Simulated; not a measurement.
A calculation with the unnamed code. Plane-wave DFT: an element X is put into a periodic supercell of the crystal below and the atoms relax. X is one of the candidates, and is told by the neutral defect's formation energy over the elements (uncorrected), its moments where the run had spin, and its relaxed neighbours, eight at most.

```
cell
1.0
     1.8459   -5.0435    0.0000
     1.8459    5.0435    0.0000
     0.0000    0.0000    4.1872
Gd Ni
2 2
Direct
  0.8607 0.1393 0.2500
  0.1393 0.8607 0.7500
  0.5718 0.4282 0.2500
  0.4282 0.5718 0.7500
```

| quantity | value |
| --- | --- |
| host atoms in supercell | 24 |
| functional | PBEsol |
| wave cutoff | 420 eV |
| k mesh | 3, 3, 3 |
| k shift | 0, 0, 0 mesh steps |
| gaussian smearing | 0.05 eV |
| start displacement | 0.03 angstrom |
| electrons started on | no chosen atoms |
| candidate elements | F, Sc, Mn, Se, Y, In |
| found formation energy | -0.074 eV |
| found moment change of cell | -7.27 muB |
| found absolute moment of cell | 79.13 muB |
| found largest move from host sites | 0.011 angstrom |
| found added atom moment | 0.01 muB |

| supercell vector | supercell times a (host cell vectors) | supercell times b (host cell vectors) | supercell times c (host cell vectors) |
| --- | --- | --- | --- |
| A | 0 | 0 | 2 |
| B | -2 | -1 | 1 |
| C | -1 | -2 | 1 |

```csv
change element,change kind,change place a (host cell vectors),change place b (host cell vectors),change place c (host cell vectors)
X,on Gd,-1.1393,-1.8607,2.25
```

```json
{"found neighbour element": "Ni", "found neighbour distance (angstrom)": "2.825"}
{"found neighbour element": "Ni", "found neighbour distance (angstrom)": "2.825"}
{"found neighbour element": "Ni", "found neighbour distance (angstrom)": "2.87"}
{"found neighbour element": "Ni", "found neighbour distance (angstrom)": "2.871"}
{"found neighbour element": "Ni", "found neighbour distance (angstrom)": "2.871"}
{"found neighbour element": "Ni", "found neighbour distance (angstrom)": "2.871"}
{"found neighbour element": "Ni", "found neighbour distance (angstrom)": "2.914"}
{"found neighbour element": "Gd", "found neighbour distance (angstrom)": "3.495"}
```

**Question.** Which element is X?

**Answer.** Y.

Caveats: Gd without a U keeps its half-filled shell, but its 4f levels lie too near the Fermi level; open f or d shells may hold a state above the lowest; one random start near the defect, so other minima are possible; the supercell is small.

Wall times: PBEsol single point (24 atoms), 69 s; PBEsol cell relaxation (4 atoms), 2.3 min; PBEsol relaxation (24 atoms), 10 min. They ran on 8 threads of Arm Neoverse V2. Launch command: `dft run input.yaml --threads 8 --pin off --max-ram 14336MiB --backend cpu --events-out ev --progress --plain --runs-dir out`. This isn't a like-for-like benchmark. The machines were shared, so the times are rough. The program was a development build.
